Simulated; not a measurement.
Zincblende CdO, relaxed with r2SCAN: it is cubic, F-43m (No. 216); conventional cell a = 5.071 Å, 16.30 Å³ an atom. Cd is surrounded by 4 O at 2.20 Å; O is surrounded by 4 Cd at 2.20 Å. It was then strained (epitaxial in the xy plane), atoms relaxed again within the symmetry left. Unstrained, HSE06 gives 0.990 eV (Γ, 6×6×6 mesh), and the band edges keep their places in every row. The normal direction was relaxed to zero stress. Only one sign of strain is shown, since it lowers the symmetry, and equivalent edge states can then move with another slope on the other side. Stress is positive in compression. Values at 0 K without nuclear motion; spin polarisation is off, and the phase may be a hypothetical one.

Axes as in this cell:
```
CELL_PARAMETERS angstrom
0.00000 2.53572 2.53572
2.53572 0.00000 2.53572
2.53572 2.53572 0.00000
ATOMIC_POSITIONS crystal
Cd 0.00000 0.00000 0.00000
O 0.25000 0.25000 0.25000
```

| strain (%) | ε | ΔE_g, HSE06 (eV) | Δσ_xx, r2SCAN (GPa) |
| --- | --- | --- | --- |
| -3.0 | -0.0300 | -0.061 | +1.29 |
| -1.0 | -0.0100 | -0.021 | +0.35 |
| -0.5 | -0.0050 | -0.010 | +0.15 |

(1) Fit ΔE_g = a x + b x² to these rows by least squares, with x = ε.

(2) Fit the change of σ_xx in the same way.

(3) Predict the withheld row at -1.64 % (x = -0.0164).

## Answers

(1) The normal equations take Σx² = 1.025e-03, Σx³ = -2.812e-05, Σx⁴ = 8.206e-07, ΣxΔE = 2.090e-03 and Σx²ΔE = -5.725e-05, and give a = +2.09 eV, b = +2.0 eV; the largest residual is 0.000 eV.

(2) Δσ_xx = -30.0 x + (434) x² GPa. The slope, 30 GPa, is the biaxial modulus of the film.

(3) ΔE_g ≈ +2.09 × (-0.0164) + (2.0) × (-0.0164)² = -0.034 eV, and Δσ_xx ≈ +0.61 GPa. The runs give -0.033 eV and +0.62 GPa, off by +0.001 eV and +0.01 GPa.

The runs are scalar-relativistic, without spin-orbit coupling.

Wall time of the runs with 2 atoms in the input: r2SCAN single point (5 runs), 2.6 to 8.4 s each; HSE06 single point (5 runs), 20 to 72 s each. They ran on 2 to 4 threads of AMD EPYC 7R43 (Zen 3) or Arm Neoverse N1 (where recorded). Launch command of the longest: `dft run input.yaml --threads 2 --pin off --max-ram 2211MiB --backend cpu --events-out ev --progress --plain --runs-dir out`. The times give a sense of scale, and aren't a controlled comparison. Some hosts were shared with other jobs. The program was a development build.
